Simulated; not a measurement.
Method: DFT PBE, scalar-relativistic, plane waves, PAW, and for the lanthanide a 4f-in-core norm-conserving potential. All cells share a 690 eV cutoff and Γ-centred k meshes spaced at most about 0.3 Å⁻¹ (about 0.25 or finer for metals, 2π included). No spin polarisation.

Each guess is relaxed in cell and atoms at zero pressure, on a coarse mesh first where it starts far from rest and then on a converged one. The steps can't lower the symmetry of the start, but it can rise. Energies are static (0 K, no zero-point motion).

Two unrelaxed guesses for Tm₃F:

Guess 1.

```xyz
4
Lattice="4.3295 0.0000 0.0000 0.0000 4.3295 0.0000 0.0000 0.0000 4.2025" Properties=species:S:1:pos:R:3 pbc="T T T"
Tm    2.1648    2.1648    0.0000
Tm    2.1648    0.0000    2.1012
Tm    0.0000    2.1648    2.1012
F     0.0000    0.0000    0.0000
```

Guess 2.

```xyz
4
Lattice="4.3172 0.0000 0.0000 0.0000 4.3172 0.0000 0.0000 0.0000 4.3172" Properties=species:S:1:pos:R:3 pbc="T T T"
Tm    0.0000    2.1586    2.1586
Tm    2.1586    0.0000    2.1586
Tm    2.1586    2.1586    0.0000
F     0.0000    0.0000    0.0000
```

Question: Which guess leads to the lower structure, and by how much?

Answer: Guess 1 ends lower, by 255 meV/atom. Guess 1: P4/mmm at 19.7 Å³/atom → P4/mmm at 25.4 Å³/atom; Guess 2: Pm-3m at 20.1 Å³/atom → Pm-3m at 26.0 Å³/atom. Counting Tm atoms around F (those within 1.25 times the shortest such distance or 1.15 times the sum of covalent radii; a plus sign parts nearer from farther groups; the shortest distance is added where it is long for a bond), the end of guess 1 has F 8+4 from 3.2 Å and the end of guess 2 has F 12 from 3.3 Å. End of guess 1. Conventional cell: a = 5.480 Å, c = 3.385 Å. Tm on a site of symmetry 4/mmm has 10 Tm at 3.22–3.38 Å and 4 F at 3.88 Å; around Tm on a site of symmetry mmm lie 4 F at 3.22 Å, 6 Tm at 3.22–3.38 Å and 4 Tm at 3.88 Å; F has 8 Tm at 3.22 Å, 2 F at 3.38 Å and 4 Tm at 3.88 Å. End of guess 2. Conventional cell: a = 4.703 Å. Around Tm lie 4 F at 3.33 Å and 8 Tm at 3.33 Å; around F lie 12 Tm at 3.33 Å.

Cells without such a test can be saddle points. Shaken at random and relaxed again, the end of guess 1 falls into a cell with space group Amm2 (No. 38), 0.68 eV/atom lower, so it is a saddle point or a shallow minimum. Neither end is the lowest form computed: that has space group Amm2 (No. 38) and lies 0.72 eV/atom below the better end. Some candidate types were left out of the draw beforehand, so a known form may be missing.

The lanthanide is trivalent by construction, without f bands, f moments or other valences.
